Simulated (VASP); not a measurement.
# AgI2 (P4/mmm) in VASP: further runs

The runs below take AgI2 through single point, relaxation of cell and atoms, with PBE.

All numbers are computed with VASP 6.6.1; they aren't measurements. Logs are shortened: lines on timing, memory, paths and dates and some standing lists are left out, and cuts for length are marked.

### Step 1. The crystal as given

It takes space group P4/mmm (No. 123, tetragonal). The conventional cell has a = 5.035 Å, b = 5.035 Å, c = 4.093 Å, α = 90.00°, β = 90.00°, γ = 90.00°. Ag (site symmetry 4/mmm) has 8 I at 3.24 Å as nearest neighbours. I (site symmetry mmm) is surrounded by 4 Ag at 3.24 Å and 4 I at 3.56 Å.

The cell was built by a generator and needn't be a form met in nature.

### Step 2. Single point, PBE

File INCAR:

```
SYSTEM = AgI2
  ALGO = Normal
  EDIFF = 1E-6
  ENCUT = 520
  GGA = PE
  ISIF = 2
  ISMEAR = 0
  LASPH = .True.
  LCHARG = .False.
  LREAL = .False.
  LWAVE = .False.
  NBANDS = 20
  NELM = 100
  PREC = Accurate
  SIGMA = 0.1
```

File KPOINTS:

```
k-points
0
Gamma
  4 4 4
  0 0 0
```

File POSCAR:

```
AgI2
1.0
    5.0353986438      0.0000000000      0.0000000000
    0.0000000000      5.0353986438      0.0000000000
    0.0000000000      0.0000000000      4.0925209448
Ag I
1 2
Direct
    0.0000000000      0.0000000000      0.5000000000
    0.0000000000      0.5000000000      0.0000000000
    0.5000000000      0.0000000000      0.0000000000
```

Potentials or basis: VASP PAW PBE potentials, release 64 (Ag, I).

Run with:

```sh
$ cat potpaw_PBE.64/Ag/POTCAR potpaw_PBE.64/I/POTCAR > POTCAR
$ mpirun -np 1 vasp_std > vasp.out
```

OUTCAR:

```text
SYSTEM = AgI2
   EDIFF = 1E-6
   ENCUT = 520
   GGA = PE
   ISIF = 2
   ISMEAR = 0
   LASPH = .True.
   LREAL = .False.
   NELM = 100
   PREC = Accurate

 ion  position               nearest neighbor table
   1  0.000  0.000  0.500-   2 3.24   3 3.24   2 3.24   3 3.24   2 3.24   2 3.24   3 3.24   3 3.24

   2  0.000  0.500  0.000-   1 3.24   1 3.24   1 3.24   1 3.24   3 3.56   3 3.56   3 3.56   3 3.56

   3  0.500  0.000  0.000-   1 3.24   1 3.24   1 3.24   1 3.24   2 3.56   2 3.56   2 3.56   2 3.56

  LATTYP: Found a simple tetragonal cell.
 ALAT       =     5.0353986438
 C/A-ratio  =     0.8127501384

  Lattice vectors:

 A1 = (   5.0353986438,   0.0000000000,   0.0000000000)
 A2 = (   0.0000000000,   5.0353986438,   0.0000000000)
 A3 = (   0.0000000000,   0.0000000000,   4.0925209448)

Analysis of symmetry for initial positions (statically):
=====================================================================
 Subroutine PRICEL returns:
 Original cell was already a primitive cell.

 Routine SETGRP: Setting up the symmetry group for a
 simple tetragonal supercell.

 Subroutine GETGRP returns: Found 16 space group operations
 (whereof 16 operations were pure point group operations)
 out of a pool of 16 trial point group operations.

The static configuration has the point symmetry D_4h.

Analysis of symmetry for dynamics (positions and initial velocities):
=====================================================================
 Subroutine PRICEL returns:
 Original cell was already a primitive cell.

 Routine SETGRP: Setting up the symmetry group for a
 simple tetragonal supercell.

 Subroutine GETGRP returns: Found 16 space group operations
 (whereof 16 operations were pure point group operations)
 out of a pool of 16 trial point group operations.

The dynamic configuration has the point symmetry D_4h.

 Subroutine INISYM returns: Found 16 space group operations
 (whereof 16 operations are pure point group operations),
 and found     1 'primitive' translations

----------------------------------------------------------------------------------------

                                     Primitive cell

  volume of cell :     103.7668

  direct lattice vectors                    reciprocal lattice vectors
     5.035398644  0.000000000  0.000000000     0.198594008  0.000000000  0.000000000
     0.000000000  5.035398644  0.000000000     0.000000000  0.198594008  0.000000000
     0.000000000  0.000000000  4.092520945     0.000000000  0.000000000  0.244348169

  length of vectors
     5.035398644  5.035398644  4.092520945     0.198594008  0.198594008  0.244348169

  position of ions in fractional coordinates (direct lattice)
     0.000000000  0.000000000  0.500000000
     0.000000000  0.500000000  0.000000000
     0.500000000  0.000000000  0.000000000

  ion indices of the primitive-cell ions
   primitive index   ion index
                 1           1
                 2           2
                 3           3

----------------------------------------------------------------------------------------

 KPOINTS: k-points

Automatic generation of k-mesh.
 Grid dimensions read from file:
 generate k-points for:    4    4    4

 Generating k-lattice:

  Cartesian coordinates                     Fractional coordinates (reciprocal lattice)
     0.049648502  0.000000000  0.000000000     0.250000000  0.000000000  0.000000000
     0.000000000  0.049648502  0.000000000     0.000000000  0.250000000  0.000000000
     0.000000000  0.000000000  0.061087042     0.000000000  0.000000000  0.250000000

  Length of vectors
     0.049648502  0.049648502  0.061087042

  Shift w.r.t. Gamma in fractional coordinates (k-lattice)
     0.000000000  0.000000000  0.000000000

 Subroutine IBZKPT returns following result:
 ===========================================

 Found     18 irreducible k-points:

 Following reciprocal coordinates:
            Coordinates               Weight
  0.000000  0.000000  0.000000      1.000000
  0.250000  0.000000  0.000000      4.000000
[... 41 lines left out ...]

 Free energy of the ion-electron system (eV)
  ---------------------------------------------------
  ext. energy  EPLUGINS =         0.00000000
  ---------------------------------------------------
  free energy    TOTEN  =        -5.33813128 eV

  energy without entropy =       -5.32760067  energy(sigma->0) =       -5.33286597

 E-fermi :   3.6109     XC(G=0):  -8.7036

 val. band max:        3.5189078069   @ k =   0.5000   0.2500   0.5000
 cond. band min:       3.6167785160   @ k =   0.5000   0.2500   0.5000
 fundamental gap:      0.0978707092
 Fermi energy:         3.6108542796

 k-point     1 :       0.0000    0.0000    0.0000
  band No.  band energies     occupation
      1      -9.3519      2.00000
      2      -7.9021      2.00000
      3       0.1131      2.00000
      4       0.1131      2.00000
      5       0.2211      2.00000
      6       0.4183      2.00000
[... 12 lines left out ...]
     19      12.0014      0.00000
     20      12.0102      0.00000

 k-point     2 :       0.2500    0.0000    0.0000
  band No.  band energies     occupation
      1      -9.1601      2.00000
      2      -8.1338      2.00000
      3      -0.2910      2.00000
      4       0.2248      2.00000
      5       0.2324      2.00000
      6       0.3818      2.00000
[... 12 lines left out ...]
     19      11.7952      0.00000
     20      12.3545      0.00000

 k-point     3 :       0.5000    0.0000    0.0000
  band No.  band energies     occupation
      1      -8.7010      2.00000
      2      -8.6341      2.00000
      3      -0.4440      2.00000
      4       0.0891      2.00000
      5       0.2781      2.00000
      6       0.4208      2.00000
[... 12 lines left out ...]
     19      12.2542      0.00000
     20      13.6084      0.00000

 k-point     4 :       0.2500    0.2500    0.0000
  band No.  band energies     occupation
      1      -9.0015      2.00000
      2      -8.2660      2.00000
      3      -0.9053      2.00000
      4       0.1256      2.00000
      5       0.2213      2.00000
      6       0.2538      2.00000
[... 291 lines left out ...]
 k-point    17 :       0.5000    0.2500    0.5000
  band No.  band energies     occupation
      1      -8.3967      2.00000
      2      -8.3909      2.00000
      3      -0.6183      2.00000
      4      -0.1519      2.00000
      5       0.4665      2.00000
      6       0.4953      2.00000
[... 12 lines left out ...]
     19      12.6697      0.00000
     20      13.3292      0.00000

 k-point    18 :       0.5000    0.5000    0.5000
  band No.  band energies     occupation
      1      -8.3684      2.00000
      2      -8.3684      2.00000
      3      -0.7780      2.00000
      4       0.1148      2.00000
      5       0.4564      2.00000
      6       0.4601      2.00000
[... 12 lines left out ...]
     19      12.7816      0.00000
     20      12.7816      0.00000

------------------------ aborting loop because EDIFF is reached ----------------------------------------

  FORCE on cell =-STRESS in cart. coord.  units (eV):
  Direction    XX          YY          ZZ          XY          YZ          ZX
  --------------------------------------------------------------------------------------
  -------------------------------------------------------------------------------------
  Total        0.0827362      0.0827362      0.0181312      0.0000000      0.0000000      0.0000000
  in kB        1.2774611      1.2774611      0.2799491      0.0000000      0.0000000      0.0000000
  external PRESSURE =       0.9449571 kB  Pullay stress =       0.0000000 kB

 VOLUME and BASIS-vectors are now :
 -----------------------------------------------------------------------------
  energy-cutoff  :      520.00
  volume of cell :      103.77
      direct lattice vectors                 reciprocal lattice vectors
     5.035398644  0.000000000  0.000000000     0.198594008  0.000000000  0.000000000
     0.000000000  5.035398644  0.000000000     0.000000000  0.198594008  0.000000000
     0.000000000  0.000000000  4.092520945     0.000000000  0.000000000  0.244348169

 POSITION                                       TOTAL-FORCE (eV/Angst)
 -----------------------------------------------------------------------------------
      0.00000      0.00000      2.04626         0.000000      0.000000      0.000000
      0.00000      2.51770      0.00000         0.000000      0.000000      0.000000
      2.51770      0.00000      0.00000         0.000000      0.000000      0.000000
 -----------------------------------------------------------------------------------
    total drift:                               -0.000000     -0.000000     -0.000000

  FREE ENERGIE OF THE ION-ELECTRON SYSTEM (eV)
  ---------------------------------------------------
  free  energy   TOTEN  =        -5.3381312786 eV

  energy  without entropy=       -5.3276006654  energy(sigma->0) =       -5.33286597
```

It took 37 s on 1 thread of AMD EPYC 7R43 (Zen 3), shared host; peak memory 0.18 GiB.

What came out:

| Property | Result |
| --- | --- |
| Free energy | -5.3381 eV |
| Pressure | 0.1 GPa |
| Band gap on the k mesh | none (metal or under the smearing width) |

Caveat: the k mesh is coarse (spacing up to 0.38 Å⁻¹), so the values aren't converged; an odd number of electrons without spin polarisation forces a metal; a magnetic or distorted state may lie lower. The run has no spin-orbit coupling, so splittings on I are missing.

### Step 3. Relaxation of cell and atoms, PBE

This run uses another cell than the first one, of 25.19 Å³/atom, 0.728 times its volume.

File INCAR:

```
SYSTEM = AgI2
PREC = Accurate ; ENCUT = 600
EDIFF = 1E-6 ; ISMEAR = 0
SIGMA = 0.1 ; LREAL = .FALSE.
LASPH = .TRUE. ; NELM = 100
ALGO = Fast ; ISIF = 3
LWAVE = .FALSE. ; LCHARG = .FALSE.
GGA = PE ; IBRION = 2
NSW = 90 ; EDIFFG = -0.04
```

File KPOINTS:

```
regular mesh
0
G
  4 4 4
  0 0 0
```

File POSCAR:

```
AgI2
1.0
    4.4045436000      0.0000000000      0.0000000000
    0.0000000000      4.4045436000      0.0000000000
    0.0000000000      0.0000000000      3.8954326600
Ag I
1 2
Direct
    0.0000000000      0.0000000000      0.5000000000
    0.0000000000      0.5000000000      0.0000000000
    0.5000000000      0.0000000000      0.0000000000
```

Potentials or basis: VASP PAW PBE potentials, release 64 (Ag, I).

Run with:

```sh
$ cat potpaw_PBE.64/Ag/POTCAR potpaw_PBE.64/I/POTCAR > POTCAR
$ mpirun -np 1 vasp_std > vasp.out
```

Wall time 2.9 min (1 thread of AMD EPYC 7R43 (Zen 3), shared host); peak memory 0.17 GiB.

Results (log left out):

```yaml
Free_energy: -5.3342 eV
Relaxed_volume: 34.63 Å³/atom
Relaxed_cell: a = 5.037 Å, b = 5.037 Å, c = 4.095 Å, α = 90.00°, β = 90.00°, γ = 90.00°
Space_group_after_relaxing_to_0.05_Å: P4/mmm (No. 123)
Energy_gained_by_relaxing: 497.7 meV/atom
Ionic_steps: 7
Pressure_after_relaxing: 0.1 GPa
Band_gap_on_the_k_mesh: none (metal or under the smearing width)
```

Stress tensor (GPa, compression positive):
```
 0.10  0.00  0.00
 0.00  0.10  0.00
 0.00  0.00 -0.02
```

Step by step:
```
step  energy change (eV)  largest force (eV/Å)  pressure (GPa)  volume (Å³)
   1              0.0000                0.0000           21.41        75.57
   2             -1.3683                0.0000           -2.42       118.43
   3             -1.4846                0.0000            0.29       103.41
   4             -1.4866                0.0000           -0.23       105.41
   5             -1.4867                0.0000           -0.06       104.75
   6             -1.4908                0.0000           -0.01       104.39
   7             -1.4931                0.0000            0.06       103.90
```

Final structure:
```cif
data_structure
_symmetry_space_group_name_H-M 'P 1'
_symmetry_Int_Tables_number 1
_cell_length_a 5.0369
_cell_length_b 5.0369
_cell_length_c 4.0954
_cell_angle_alpha 90.000
_cell_angle_beta 90.000
_cell_angle_gamma 90.000
_cell_volume 103.90
loop_
_atom_site_label
_atom_site_type_symbol
_atom_site_fract_x
_atom_site_fract_y
_atom_site_fract_z
_atom_site_occupancy
Ag1 Ag 0.00000 0.00000 0.50000 1
I1 I 0.00000 0.50000 0.00000 1
I2 I 0.50000 0.00000 0.00000 1
```

Levels at points of the mesh, in eV from the Fermi level:
| k point | band 8 | band 9 | band 10 | band 11 | band 12 | band 13 | band 14 | band 15 | band 16 |
| --- | --- | --- | --- | --- | --- | --- | --- | --- | --- |
| (0.00, 0.00, 0.00) | -3.12 | -3.04 | -1.71 | -0.29 | -0.20 | -0.20 | 0.58 | 4.50 | 6.59 |
| (0.50, 0.00, 0.00) | -2.56 | -2.33 | -2.00 | -1.58 | -1.07 | -0.34 | 3.22 | 4.78 | 7.13 |
| (0.50, 0.50, 0.00) | -3.04 | -2.64 | -0.30 | -0.30 | 0.63 | 0.69 | 4.52 | 4.90 | 4.90 |
| (0.00, 0.00, 0.50) | -2.89 | -1.80 | -1.80 | -0.89 | 0.39 | 0.39 | 3.30 | 4.10 | 4.10 |
| (0.50, 0.00, 0.50) | -3.03 | -2.50 | -2.46 | -1.61 | -1.60 | -0.75 | 2.74 | 4.75 | 5.89 |
| (0.50, 0.50, 0.50) | -3.06 | -2.99 | -2.99 | -2.99 | 0.16 | 0.41 | 0.81 | 4.44 | 8.58 |

Caveat: the k mesh is coarse (spacing up to 0.40 Å⁻¹), so the values aren't converged; the volume moved by over 15 % at a fixed basis, so the end points are rough; an odd number of electrons without spin polarisation forces a metal; a magnetic or distorted state may lie lower. Spin-orbit coupling is left out, which matters for the levels of I.

### Step 4. Single point, PBE

This run uses another cell than the first one, of 25.19 Å³/atom, 0.728 times its volume.

File INCAR:

```
ALGO     = Normal         # electronic algorithm
EDIFF    = 1E-6           # SCF threshold, eV
ENCUT    = 520            # plane-wave cutoff, eV
GGA      = PE             # functional
ISIF     = 2              # what is computed and relaxed
ISMEAR   = 0              # smearing method
LASPH    = T              # aspherical terms in the spheres
LCHARG   = T              # write CHGCAR
LELF     = T              # ELF
LREAL    = F              # projectors in reciprocal space
LVHAR    = T            
LWAVE    = F              # write WAVECAR
NBANDS   = 20             # bands
NELM     = 100            # most SCF steps
PREC     = Accurate       # precision mode
SIGMA    = 0.1            # smearing width, eV
```

File KPOINTS:

```
k-points
0
Gamma
  4 4 4
```

POSCAR is that of step 3.

Run with:

```sh
$ cat potpaw_PBE.64/Ag/POTCAR potpaw_PBE.64/I/POTCAR > POTCAR
$ mpirun -np 1 vasp_std > vasp.out
```

It took 36 s on 1 thread of AMD EPYC 7R43 (Zen 3), shared host; peak memory 0.15 GiB.

The run converged. Its results:

- Free energy: -3.8411 eV
- Pressure: 21.4 GPa
- Band gap on the k mesh: none (metal or under the smearing width)

Stress tensor (GPa, compression positive):
```
25.51  0.00  0.00
 0.00 25.51  0.00
 0.00  0.00 13.23
```

Levels at points of the mesh, in eV from the Fermi level:
```
           k point  band 8  band 9  band 10  band 11  band 12  band 13  band 14  band 15  band 16  band 17
(0.00, 0.00, 0.00)   -4.59   -4.31    -3.88    -0.92    -0.20    -0.20    -0.19     3.01     6.09     6.53
(0.50, 0.00, 0.00)   -4.29   -3.29    -3.09    -2.76    -2.65    -0.94     2.97     3.30     6.73     7.08
(0.50, 0.50, 0.00)   -4.39   -4.06    -0.80    -0.80     1.46     1.63     4.08     4.08     4.12     4.81
(0.00, 0.00, 0.50)   -4.44   -3.04    -3.04    -1.09     0.77     0.77     1.75     2.83     2.83     5.40
(0.50, 0.00, 0.50)   -4.31   -4.03    -3.82    -3.15    -2.84    -1.36     3.13     3.92     4.90     6.61
(0.50, 0.50, 0.50)   -4.59   -4.44    -4.29    -4.29    -1.44     1.12     1.71     2.64     9.09     9.09
```

Caveat: the k mesh is coarse (spacing up to 0.40 Å⁻¹), so the values aren't converged; so large a pressure means that the cell lies far from this level's equilibrium, or that cutoff or potentials fall short; an odd number of electrons without spin polarisation forces a metal; a magnetic or distorted state may lie lower. The run has no spin-orbit coupling, so splittings on I are missing.

### Step 5. Single point, PBE

This run uses another cell than the first one, of 34.49 Å³/atom, 0.997 times its volume.

File INCAR:

```
  PREC = Accurate
  ENCUT = 520
  EDIFF = 1E-6
  ISMEAR = 0
  SIGMA = 0.1
  LREAL = False
  LASPH = True
  NELM = 100
  ALGO = Fast
  ISIF = 2
  LWAVE = False
  LCHARG = False
  GGA = PE
  NBANDS = 20
```

File KPOINTS:

```
Automatic mesh
0
Gamma
  10 10 12
```

File POSCAR:

```
AgI2
1.0
    5.0557252875      0.0000000000      0.0000000000
    0.0000000000      5.0557252875      0.0000000000
    0.0000000000      0.0000000000      4.0483549080
Ag I
1 2
Direct
    0.0000000000      0.0000000000      0.5000000000
    0.0000000000      0.5000000000      0.0000000000
    0.5000000000      0.0000000000      0.0000000000
```

Run with:

```sh
$ cat potpaw_PBE.64/Ag/POTCAR potpaw_PBE.64/I/POTCAR > POTCAR
$ mpirun -np 1 vasp_std > vasp.out
```

Run time: 3.4 min. Hardware: 1 thread of Intel Xeon Platinum 8488C (Sapphire Rapids), shared host; peak memory 0.43 GiB.

Results (log left out):

| Item | Value |
| --- | --- |
| Free energy | -5.3560 eV |
| Pressure | 0.0 GPa |
| Band gap on the k mesh | none (metal or under the smearing width) |

Levels at points of the mesh, in eV from the Fermi level:
```tsv
k point	band 9	band 10	band 11	band 12	band 13	band 14	band 15	band 16	band 17	band 18
(0.00, 0.00, 0.00)	-3.13	-1.70	-0.33	-0.33	-0.32	0.50	4.45	6.49	6.73	8.33
(0.50, 0.00, 0.00)	-2.43	-2.09	-1.66	-1.07	-0.37	3.20	4.80	7.00	7.14	7.58
(0.50, 0.50, 0.00)	-2.72	-0.33	-0.33	0.49	0.57	4.53	4.87	4.87	5.84	7.39
(0.00, 0.00, 0.50)	-1.85	-1.85	-1.01	0.29	0.29	3.19	3.99	3.99	4.46	6.56
(0.50, 0.00, 0.50)	-2.58	-2.56	-1.67	-1.66	-0.81	2.64	4.64	5.81	6.20	7.30
(0.50, 0.50, 0.50)	-3.11	-3.11	-3.09	0.09	0.27	0.70	4.36	8.48	8.48	8.53
```

Caveat: an odd number of electrons without spin polarisation forces a metal; a magnetic or distorted state may lie lower. The run has no spin-orbit coupling, so splittings on I are missing.

### Step 6. Overview

```csv
task,cell,k mesh,cutoff (eV),mesh quality,gap on the mesh (eV),pressure (GPa)
single point,"P4/mmm, 34.59 Å³/atom",4 × 4 × 4,520,coarse,none,0.1
relaxation of cell and atoms,relaxed,4 × 4 × 4,600,coarse,none,0.1
single point,"P4/mmm, 25.19 Å³/atom",4 × 4 × 4,520,coarse,none,21.4
single point,"P4/mmm, 34.49 Å³/atom",10 × 10 × 12,520,not flagged,none,0.0
```

Alike in all rows: level PBE; potentials or basis VASP PAW PBE potentials, release 64 (Ag, I); no spin polarisation; smearing gaussian 0.1 eV.

Caveats: some runs use coarse meshes; an odd number of electrons without spin polarisation forces a metal; a magnetic or distorted state may lie lower; the volume moved by over 15 % at a fixed basis, so the end points are rough (some runs); so large a pressure means that the cell lies far from this level's equilibrium, or that cutoff or potentials fall short (some runs).

Total energies depend on the potentials used, so only differences within one code and one set of settings carry meaning.
